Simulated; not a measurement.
# SrAl₄ in the BaAl4-type structure

The computed numbers are results of PBE with spin–orbit coupling (two-component spinors) in a plane-wave PAW code at 420 eV, Γ-centred 10×10×10 mesh, 0.05 eV Gaussian smearing; PAW files: the program's generated set soft_2.

```yaml
crystal:
  lattice:
    - [-2.22984, 2.22984, 5.62780]
    - [2.22984, -2.22984, 5.62780]
    - [2.22984, 2.22984, -5.62780]
  atoms:
    - { symbol: Sr, position: [0.00000, 0.00000, 0.00000] }
    - { symbol: Al, position: [0.75000, 0.25000, 0.50000] }
    - { symbol: Al, position: [0.25000, 0.75000, 0.50000] }
    - { symbol: Al, position: [0.38382, 0.38382, 0.00000] }
    - { symbol: Al, position: [0.61618, 0.61618, 0.00000] }
```

The compound is reported in the structure type of the start.

The run above is the reference. The same cell was run again with other input settings; several of them aren't fit for production, so the rows show the settings' effect and aren't properties of the material.

```tsv
keys changed	outcome	ΔE (meV/atom)	P (GPa)	gap on the mesh (eV)	cell moment (μB)	largest force component (eV/Å)	SCF iterations	rough core-seconds	new warnings
none (reference)	converged	0.0	0.0	metal	0.00 (no moment typed)	0.002	–	–	–
scf.occupations.width: 0.05 → null; scf.occupations.method: "gaussian" → "tetrahedron_uncorrected"	converged	3.5	0.0	metal	0.00 (no moment typed)	0.016	7	60	band table not solved further
scf.occupations.method: "gaussian" → "methfessel_paxton"; scf.occupations.width: 0.05 → 0.001; kpoints.mp_grid.grid: [10, 10, 10] → [7, 7, 7]; basis.ecutrho_ratio: 4 → 12	converged	-1.9	-0.1	metal	0.00 (no moment typed)	0.071	8	50	–
scf.n_extra_bands: 32	converged	0.0	0.0	metal	0.00 (no moment typed)	0.002	8	50	–
scf.eigensolver.kind: "davidson"	converged	0.0	0.0	metal	0.00 (no moment typed)	0.002	10	90	–
```

These changes also left energy (to 0.1 meV/atom), pressure, gap, moment and forces as in the reference: scf.lower_state_search: "light"; basis.ecutrho_ratio: 4 → 6 | scf.mixing.preconditioner: "resta" | basis.xc_grid: 1; scf.initial_density.chi_scale: 0.3.

ΔE is the energy with the smearing extrapolated to zero. It is left out where the change alters the Hamiltonian or the spin treatment. The varied runs start from atomic densities (corrected by the program's trained start where that serves), with the default search for lower states unless a row changes it.

Problem. What happens with these changes: scf.convergence.dr2_threshold: 1e-05; kpoints.mp_grid.grid: [10, 10, 10] → [5, 5, 5]; scf.lower_state_search: "light"?

Solution. outcome converged, ΔE (meV/atom) -6.1, P (GPa) 0.0, gap on the mesh (eV) metal, cell moment (μB) 0.00 (no moment typed), largest force component (eV/Å) 0.024, SCF iterations 7, rough core-seconds 7, new warnings force scf threshold loose; stress scf threshold loose.

Changing scf.eigensolver.kind only steers the path to self-consistency, so the energy stays within 0.5 meV/atom.

Changing scf.mixing.preconditioner only steers the path to self-consistency, so the energy stays within 0.5 meV/atom.

1 further run (cut off, refused for memory, with changed atoms or starts, or in doubt) is left out.

Hardware used for the timed runs behind this: 4 threads of Arm Neoverse V2. The hosts were shared with other jobs. The program was a development build.
